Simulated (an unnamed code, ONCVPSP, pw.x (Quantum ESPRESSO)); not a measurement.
# From atom to crystal: ONCV potential for O (Z = 8)

ONCVPSP 4.0.1.1 (patched build) input, shortened (lines: element, Z, core and valence counts, functional; n l f; lmax; l rc ep ncon nbas qcut; lloc lpopt rc5 dvloc0; l nproj debl; icmod fcfact rcfact), PBE, scalar-relativistic:

```
  O 8.00    1    2        4      upf
    1    0    2.00
    2    0    2.00
    2    1    4.00
    2
    0    0.65    0.00    3    7   11.60
    1    1.95    0.00    5   10    7.70
    2    1.85    0.23    3    7    5.90
    0    5    0.65    0.00
    0    0    3.30
    1    2    3.60
    2    1    0.80
    0    0.00    0.00
```

Atomic tests: cutoffs needed: 43 Ha and 55 Ha (the cutoffs (Ha) at which the residual kinetic energy of the hardest occupied pseudo-wave falls to 1 and 0.1 mHa per electron); ghost test: no bound ghost flagged; no localised positive-energy state flagged; largest excitation error: +1853 meV (all-electron minus pseudo) for 2s2 2p1, out of 4 test configurations.

Crystal test: sc O in pw.x 7.5, no spin, 16³ k-points, Fermi–Dirac smearing 0.01 Ry, cutoffs 130/520 Ry. The reference is all-electron LAPW (unnamed code) with the same functional, mesh and smearing; V0 and B0 come from Birch–Murnaghan fits to the pressures at five volumes. Errors are pseudo minus all-electron; Δ is the rms difference of the E(V) curves that follow from these fits, minima aligned, over ±6 % about the mean V0. Mesh and smearing are coarse, so the numbers serve the comparison and aren't converged zero-temperature values; the lattice is a test structure that the element need not adopt. Spin polarisation is left out.

All-electron: a0 = 1.998 Å (V0 = 7.97 Å³/atom), B0 = 169.6 GPa.

Q: How far does the potential miss the all-electron equation of state?

A: mean pressure error (GPa): +0.26; a0 (Å): 1.999; a0 error (%): +0.05; B0 error (%): -0.7; Δ (meV/atom): 0.5.

| V (Å³/atom) | P all-electron (GPa) | P pseudo (GPa) |
| --- | --- | --- |
| 7.551 | 10.41 | 10.68 |
| 7.749 | 5.11 | 5.38 |
| 7.948 | 0.50 | 0.76 |
| 8.147 | -3.51 | -3.25 |
| 8.345 | -7.01 | -6.75 |

Q: At the middle volume, how do free energy and pressure move when the wave cutoff is lowered (ecutrho kept at four times it)?

A:

| cutoff (Ry) | shift of F (meV/atom) | shift of P (GPa) |
| --- | --- | --- |
| 58 | +699.5 | -41.19 |
| 78 | +127.7 | -12.39 |
| 104 | +6.9 | -1.28 |

The run at the middle volume (165 k-points, 6 iterations) took about 34 s on one core of a shared host (Neoverse-N1, 64 threads, 124 GiB, load 52).
